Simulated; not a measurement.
# zincblende-structured TiS

Level of theory: DFT, PBEsol, scalar-relativistic, collinear spin; plane waves to 420 eV with PAW datasets, Γ-centred 10×10×10 mesh, 0.05 eV Gaussian smearing; PAW files: the program's generated set soft_2.

```cif
data_structure
_symmetry_space_group_name_H-M 'F-43m'
_symmetry_Int_Tables_number 216
_cell_length_a 5.3746
_cell_length_b 5.3746
_cell_length_c 5.3746
_cell_angle_alpha 90.000
_cell_angle_beta 90.000
_cell_angle_gamma 90.000
_cell_volume 155.25
loop_
_atom_site_label
_atom_site_type_symbol
_atom_site_symmetry_multiplicity
_atom_site_Wyckoff_symbol
_atom_site_fract_x
_atom_site_fract_y
_atom_site_fract_z
_atom_site_occupancy
Ti1 Ti 4 a 0.00000 0.00000 0.00000 1
S1 S 4 d 0.25000 0.25000 0.75000 1
```

This is a trial structure; measured cells of the compound in the Crystallography Open Database are in space groups R-3m, P63/mmc.

Magnetic state: non-magnetic, site spin moments none.

The cell above was scaled in volume, its shape and atoms being fixed by the lattice's symmetry. Energies are counted from the cell above.

The cell is relaxed to zero pressure at this level.

```csv
V (Å³/atom),ΔE (meV/atom),P (GPa),largest moment (μB)
18.63,9.9,4.3,0.00
19.02,2.3,2.0,0.00
19.41,0.0,-0.1,0.00
19.79,2.5,-2.0,0.00
20.18,8.9,-3.0,0.42
```

(1) Can a bulk modulus be trusted from these points?

Answer:

(1) No. The site moments jump between neighbouring points, so the points belong to different magnetic states and not to one curve.

The magnetic state changes along the curve.

The starting moments died out; a magnetic state reached from other starts isn't excluded. No antiparallel order was tried, and in such compounds it can hold moments and open a gap where a parallel start collapses. The run is a metal.

Run times: 5 of the runs behind this (inputs of 2 atoms) needed 4.8 to 13 s of wall time each (median 5.3 s), on 4 threads (processor not recorded). The program was a development build.
